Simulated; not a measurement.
## Polymorphs and borrowed structures of LiCaBr3

LiCaBr3 was placed in 6 structures, borrowed from other compounds or built from prototypes, and relaxed with PBEsol and then r2SCAN+rVV10, symmetry kept. Energies are static, from a final single point; gaps are the least over its mesh and special points. Simulated, non-magnetic, generated structures, which need not be known phases.

```json
{"start": "NaNbO3 type (No. 148)", "ends in": "R-3", "volume (Å³/atom)": "27.49", "energy, r2SCAN+rVV10 (meV/atom)": "6", "gap, r2SCAN+rVV10 (eV)": "5.35", "shaken (PBEsol)": "not tested"}
{"start": "CsInF3 type (No. 225)", "ends in": "Pm-3m", "volume (Å³/atom)": "35.14", "energy, r2SCAN+rVV10 (meV/atom)": "313", "gap, r2SCAN+rVV10 (eV)": "3.56", "shaken (PBEsol)": "not tested"}
{"start": "NaFeF3 type (No. 63)", "ends in": "Cmcm", "volume (Å³/atom)": "27.12", "energy, r2SCAN+rVV10 (meV/atom)": "52", "gap, r2SCAN+rVV10 (eV)": "4.78", "shaken (PBEsol)": "not tested"}
{"start": "CoNiO3 type (No. 2)", "ends in": "R-3", "volume (Å³/atom)": "27.48", "energy, r2SCAN+rVV10 (meV/atom)": "6", "gap, r2SCAN+rVV10 (eV)": "5.34", "shaken (PBEsol)": "not tested"}
{"start": "NaNbO3 type (No. 161)", "ends in": "R3c", "volume (Å³/atom)": "27.30", "energy, r2SCAN+rVV10 (meV/atom)": "0", "gap, r2SCAN+rVV10 (eV)": "5.53", "shaken (PBEsol)": "not tested"}
{"start": "KZnF3 type (No. 221)", "ends in": "Pm-3m", "volume (Å³/atom)": "35.14", "energy, r2SCAN+rVV10 (meV/atom)": "313", "gap, r2SCAN+rVV10 (eV)": "3.56", "shaken (PBEsol)": "falls 172 meV"}
```
Energies count from the lowest cell; the last column tells what a randomly displaced small cell does when relaxed without symmetry, which tests only the distortions that fit it.

The two lowest cells, from NaNbO3 type (No. 161) and CoNiO3 type (No. 2), differ by 6 meV an atom, too little for a functional to decide. Other structures, not tried here, could lie lower.

The start from NaNbO3 type (No. 148) relaxes into the same structure as CoNiO3 type (No. 2). The start from CsInF3 type (No. 225) relaxes into the same structure as KZnF3 type (No. 221). The cells shaken are PBEsol's, whose volumes can differ from those tabled by ten per cent. The falls are PBEsol's, in meV an atom on the shaken cell's own mesh; a cell that falls isn't a minimum, and its place in the table may change once it distorts.

The cells in order of energy (the first three):
- NaNbO3 type (No. 161): R3c, 27.30 Å³ an atom. Around Li lie 6 Br at 2.66–2.87 Å; around Ca lie 6 Br at 2.86–2.90 Å; around Br lie 2 Li at 2.66–2.87 Å and 2 Ca at 2.86–2.90 Å.
- CoNiO3 type (No. 2): R-3, 27.48 Å³ an atom. Li has 6 Br at 2.68–2.87 Å; Ca has 6 Br at 2.85–2.90 Å; Br has 2 Li at 2.68–2.87 Å and 2 Ca at 2.85–2.90 Å.
- NaFeF3 type (No. 63): Cmcm, 27.12 Å³ an atom. Around Li lie 6 Br at 2.68–3.09 Å; around Ca lie 6 Br at 2.84–2.94 Å; around Br lie 2 Li at 2.68 Å and 2 Ca at 2.94 Å; around Br lie 2 Ca at 2.84 Å and 2 Li at 3.09 Å.

The lowest symmetric cell:
```
CELL_PARAMETERS angstrom
3.50722 2.02489 6.40696
-3.50722 2.02489 6.40696
0.00000 -4.04978 6.40696
ATOMIC_POSITIONS crystal
Li 0.69027 0.69027 0.69027
Li 0.19027 0.19027 0.19027
Ca 0.99651 0.99651 0.99651
Ca 0.49651 0.49651 0.49651
Br 0.79405 0.42091 0.06976
Br 0.06976 0.79405 0.42091
Br 0.42091 0.06976 0.79405
Br 0.92091 0.29405 0.56976
Br 0.29405 0.56976 0.92091
Br 0.56976 0.92091 0.29405
```

Spin-orbit coupling is left out.

Wall times with 5 to 10 atoms in the input: r2SCAN+rVV10 single point (6 runs), 4.8 to 69 s each; PBEsol relaxation (7 runs), 1.8 to 73 s each; r2SCAN+rVV10 relaxation (6 runs), 12 s to 2.8 min each. They ran on 2 to 4 threads of various AMD EPYC and Arm Neoverse processors. Launch command of the longest: `dft run input.yaml --threads 4 --pin off --max-ram 4608MiB --backend cpu --events-out ev --progress --plain --runs-dir out`. Each time covers all that its run computed. The hosts were shared with other jobs. The program was a development build.
